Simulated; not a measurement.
A trial cell of Al₃FeSi₂, before relaxation:

Space group Cmmm (No. 65). a = 6.512 Å, b = 6.635 Å, c = 4.623 Å, α = 90.00°, β = 90.00°, γ = 90.00°
```json
{"atom": "Al", "site": "4j", "symmetry": "m2m", "x": "0.5000", "y": "0.1445", "z": "0.5000"}
{"atom": "Al", "site": "2b", "symmetry": "mmm", "x": "0.5000", "y": "0.0000", "z": "0.0000"}
{"atom": "Fe", "site": "2d", "symmetry": "mmm", "x": "0.0000", "y": "0.0000", "z": "0.5000"}
{"atom": "Si", "site": "4i", "symmetry": "m2m", "x": "0.5000", "y": "0.3382", "z": "0.0000"}
```

Level of theory: DFT PBE, scalar-relativistic, plane waves, PAW. Cutoff 420 eV, Gaussian smearing, Γ-centred meshes. Cell and atoms relax first on a coarse mesh and then on a finer one. In between, the cell is made exact in the group found at 0.06 Å. In metals the finer mesh still leaves noise of several meV/atom or more. The steps can't lower the symmetry of their start. Collinear spin, starting moments Fe 4.0 μB.

A guess keeps its type if space group and coordination stay and the shape of the cell changes little (axis ratios within about 15 %, angles within 6°); the volume may change.

**Question.** Will the relaxed cell still be of the starting type?

**Answer.** It doesn't keep its type. The symmetry stays Cmmm (No. 65). The volume per atom shrinks by 14.0 %, from 16.6 to 14.3 Å³. The shortest distance goes from 1.92 Å (Al–Al) to 2.50 Å (Si–Si). Counting neighbours within 15 % of an atom's shortest distance, the start has Al 1/6, Fe 6, Si 2 and the end Al 10, Fe 10, Si 10. In detail, at the end Al on a site of symmetry m2m is surrounded by 1 Fe at 2.55 Å, 5 Al at 2.62–2.69 Å, 2 Si at 2.67 Å, 2 Fe at 2.72 Å and 4 Si at 3.33 Å; around Fe lie 2 Al at 2.55 Å, 4 Si at 2.64 Å, 4 Al at 2.72 Å and 4 Al at 3.33 Å; Si has 1 Si at 2.50 Å, 5 Al at 2.62–2.69 Å, 2 Fe at 2.64 Å, 2 Si at 2.75 Å and 4 Al at 3.33 Å; 1 more site not described.

```cif
data_structure
_symmetry_space_group_name_H-M 'Cmmm'
_symmetry_Int_Tables_number 65
_cell_length_a 4.7761
_cell_length_b 7.7336
_cell_length_c 4.6518
_cell_angle_alpha 90.000
_cell_angle_beta 90.000
_cell_angle_gamma 90.000
_cell_volume 171.82
loop_
_atom_site_label
_atom_site_type_symbol
_atom_site_symmetry_multiplicity
_atom_site_Wyckoff_symbol
_atom_site_fract_x
_atom_site_fract_y
_atom_site_fract_z
_atom_site_occupancy
Al1 Al 4 j 0.50000 0.16971 0.50000 1
Al2 Al 2 b 0.50000 0.00000 0.00000 1
Fe1 Fe 2 d 0.00000 0.00000 0.50000 1
Si1 Si 4 i 0.50000 0.33857 0.00000 1
```

Formation energies are uncorrected and refer to the elements' standard structures at the same level.

**Question.** At what energy does it end?

**Answer.** +0.09 eV/atom. It can't be a ground state, since the elements alone are lower.

The last run used collinear spin, a 10×10×8 mesh (in the run's order of axes) for its 6-atom cell and Gaussian smearing of 0.10 eV. The magnetic state reached may not be the lowest. A structure relaxed within its symmetry needn't be a true minimum.

In counts of neighbours, a slash parts the counts of unlike sites.

Wall-clock times with 6 atoms in the input, where recorded: PBE single point, 14 s; PBE cell relaxation (2 runs), 2.2 to 4 min each. They ran on one thread of Arm Neoverse V2. Launch command: `dft run input.yaml --threads 1 --pin off --max-ram 2560MiB --backend cpu --events-out ev --progress --plain --runs-dir out`. This isn't a like-for-like benchmark. The hosts were shared, so the times are rough. The program was a development build.
